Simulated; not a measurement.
## Structure search for TiSi2N3

These are results of an electronic-structure code, DFT PBE, scalar-relativistic, plane waves, PAW, not measurements. All cells share a 420 eV cutoff and Γ-centred k meshes spaced at most about 0.3 Å⁻¹ (about 0.25 or finer for metals, 2π included). No spin polarisation.

Formation energies are uncorrected and refer to the elements' standard structures at the same level (N₂ as a molecule).

All energies are static (0 K, no zero-point motion). The comparison covers the computed candidates alone. A magnetic state wasn't ruled out in cells without spin, among them Cm.

Invented guesses were relaxed alike, and ends that match in structure were merged. ΔE counts from the first row. Coordination counts N atoms around Si and Ti (those within 1.25 times the shortest such distance or 1.15 times the sum of covalent radii; a plus sign parts nearer from farther groups). The ends were matched against large subsets of the Crystallography Open Database and the Materials Project, so a missing match doesn't prove that a structure is unreported.

```tsv
#	reached from	type and space group	atoms	Å³/atom	coordination	ΔE (meV/atom)	gap on mesh (eV)	in databases
1	a relaxed cell, shaken at random and relaxed again	Cm (No. 8)	6	9.9	Ti 6, Si 4	0	0.00	no match
2	Ti and Si ordered on rock salt sites	P-3m1 (No. 164)	6	8.8	Ti 6, Si 3+3	192	0.00	no match
3	Ti and Si ordered on rock salt sites	I4/mmm (No. 139)	6	9.4	Ti 6, Si 6	506	0.00	no match
```

The lowest: Space group Cm (No. 8), monoclinic, a = 10.973 Å, b = 2.907 Å, c = 3.813 Å, β = 101.8°. Ti is surrounded by 2 N at 2.17–2.18 Å, 2 N at 2.36 Å, 2 N at 2.50 Å, 2 Si at 2.65 Å, 2 Si at 2.82 Å and 2 Ti at 2.91 Å; Si on its first site is surrounded by 4 N at 1.82–1.93 Å and 2 Ti at 2.65 Å; Si on its second site is surrounded by 4 N at 1.73–1.76 Å and 2 Ti at 2.82 Å; N on its first site is surrounded by 1 Si at 1.73 Å, 1 Si at 1.93 Å, 2 Ti at 2.36 Å and 2 Ti at 2.50 Å; N on its second site has 2 Si at 1.76 Å, 1 Si at 1.91 Å and 1 Ti at 2.17 Å; 1 more site not described. Its energy over the elements is −0.72 eV/atom. It lies below the elements, which doesn't yet make it stable against other compounds or structures. An observed structure of this formula, if there is one, may be missing.

```
Ti Si N
1.0
     5.48662   -1.45327    0.00000
     5.48662    1.45327    0.00000
    -0.78252    0.00000    3.73192
Ti Si N
1 2 3
Direct
  0.51878 0.51878 0.46581
  0.15926 0.15926 0.12109
  0.82884 0.82884 0.69386
  0.98255 0.98255 0.92075
  0.31932 0.31932 0.43141
  0.69190 0.69190 0.86710
```

The second: Space group P-3m1 (No. 164), trigonal, a = 2.810 Å, c = 7.702 Å. Ti has 6 N at 2.36 Å and 6 Ti at 2.81 Å; Si is surrounded by 3 N at 1.85 Å and 3 N at 2.05 Å; N on a site of symmetry 3m has 3 Si at 1.85 Å and 3 Ti at 2.36 Å; N on a site of symmetry -3m has 6 Si at 2.05 Å. Counting N atoms around Si and Ti, the first has Ti 6, Si 4 and the second has Ti 6, Si 3+3. Shaken at random and relaxed again, row 3 falls into row 1, 0.51 eV/atom lower, so it is a saddle point or a shallow minimum. Cells without such a test can be saddle points.

```
CELL_PARAMETERS angstrom
2.80982 0.00000 0.00000
-1.40491 2.43337 0.00000
0.00000 0.00000 7.70180
ATOMIC_POSITIONS crystal
Ti 0.00000 0.00000 0.50000
Si 0.66667 0.33333 0.83626
Si 0.33333 0.66667 0.16374
N 0.33333 0.66667 0.72215
N 0.66667 0.33333 0.27785
N 0.00000 0.00000 0.00000
```

Some structure types and database cells were kept out of the candidates from the start, so a known form may be missing.
